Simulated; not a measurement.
## Pr4Sb: a first pass over candidate cells

Computed with DFT PBE, scalar-relativistic, plane waves, PAW, and for the lanthanide a 4f-in-core norm-conserving potential. Each cell gets a short relaxation within its symmetry: 660 eV, a coarse mesh through Γ, smearing of 0.2 eV, at most 16 steps to 0.08 eV/Å and 0.8 GPa. No spin polarisation. Energies are free energies per atom, good to about 0.1 eV/atom between metallic cells, end volumes are rough, and groups of ends are read at 0.1 Å.

The candidates are structure types from databases with the species swapped and random cells on Wyckoff sites, with guessed sizes.

| # | made from | sites | V start (Å³/atom) |
| --- | --- | --- | --- |
| 1 | random sites (I4/mmm) | Pr 8h; Sb 2a | 30.4 |
| 2 | random sites (Fm-3m) | Pr 24e, 8c; Sb 4b, 4a | 32.1 |
| 3 | random sites (F-43m) | Pr 16e; Sb 4c | 32.7 |
| 4 | random sites (P4/mmm) | Pr 4k; Sb 1d | 36.2 |
| 5 | random sites (P4/mmm) | Pr 4o; Sb 1d | 30.9 |
| 6 | SnI4 cell (P-43m) | Pr 4e; Sb 1a | 36.6 |
| 7 | random sites (P6/mmm) | Pr 3f, 1b; Sb 1a | 32.3 |
| 8 | PbF4 cell (I4/mmm) | Pr 4e, 4c; Sb 2a | 28.0 |
| 9 | random sites (Pm-3m) | Pr 3d, 1b; Sb 1a | 34.1 |
| 10 | random sites (P4mm) | Pr 4f; Sb 1b | 30.6 |
| 11 | random sites (P4/mmm) | Pr 4k; Sb 1a | 30.4 |
| 12 | random sites (Im-3m) | Pr 8c; Sb 2a | 36.8 |
| 13 | random sites (P6_3/mmc) | Pr 6g, 2c; Sb 2d | 35.3 |
| 14 | random sites (F-43m) | Pr 16e; Sb 4a | 29.6 |
| 15 | random sites (I-43m) | Pr 8c; Sb 2a | 36.7 |
| 16 | random sites (I4/mmm) | Pr 8g; Sb 2b | 35.1 |
| 17 | Fe4N cell (Pm-3m) | Pr 3c, 1a; Sb 1b | 26.6 |
| 18 | random sites (P4/mmm) | Pr 4m; Sb 1c | 36.2 |
| 19 | random sites (Cmmm) | Pr 4k, 4f; Sb 2a | 33.3 |
| 20 | OsCl4 cell (Cmmm) | Pr 4g, 4j; Sb 2a | 28.9 |
| 21 | random sites (P6_3/mcm) | Pr 6g, 2b; Sb 2a | 32.3 |
| 22 | random sites (P4/mmm) | Pr 1b, 2f, 1c; Sb 1a | 33.0 |

Question: What does the screen give?

Answer: The lowest end has space group Cmmm (No. 65) and 39.3 Å³/atom; only candidate 20 reaches it. The lowest start before relaxing, candidate 12, ends close behind. 3 other ends lie within 0.1 eV/atom of it, so the top isn't resolved yet.

```
 #  E start (eV/atom)  E end (eV/atom)  end group  V end (Å³/atom)  finished  same end as
20               2.46             0.00       Cmmm             39.3       yes            -
 8               1.50             0.01     I4/mmm             38.8       yes            -
16               1.12             0.05     I4/mmm             37.5       yes            -
11               1.47             0.07     P4/mmm             39.0       yes            -
12               0.14             0.11      Im-3m             39.8       yes            -
15               0.34             0.11      Im-3m             39.4       yes           12
 2               0.81             0.12      Pm-3m             43.1       yes            -
 9               0.44             0.13      Pm-3m             42.8       yes            2
17               1.61             0.13      Pm-3m             42.8       yes            2
 7               2.19             0.35     P6/mmm             45.7       yes            -
21               4.74             0.37     P6/mmm             45.6       yes            7
 6               2.02             0.37      P-43m             44.4       yes            -
 4               0.85             0.38     P4/mmm             39.8       yes            -
 1               2.77             0.40     I4/mmm             37.2       yes            -
13               1.16             0.43   P6_3/mmc             52.6       yes            -
14               1.01             0.50      F-43m             39.5       yes            -
22               1.21             0.54     P4/mmm             46.4       yes            -
 3               0.80             0.55      F-43m             38.5       yes           14
10               7.15             0.60     P4/mmm             53.1       yes            -
19               2.90             0.76     P4/mmm             47.4       yes            -
 5               8.59             0.82     P4/mmm             58.2       yes            -
18               1.99             0.88     P4/mmm             35.3       yes            -
```

Energies count from the lowest end; groups are read at 0.1 Å. Ends are matched loosely, so a merged end can be a slightly distorted copy, and ends listed apart can be strained forms of one structure.

These runs have no spin–orbit coupling, which can matter for Sb. The runs shown took about 25 CPU minutes on Arm Neoverse V2, a shared host. Some types were kept out of the candidates beforehand, so the set may lack a known form.

The lanthanide is trivalent by construction, without f bands, f moments or other valences.
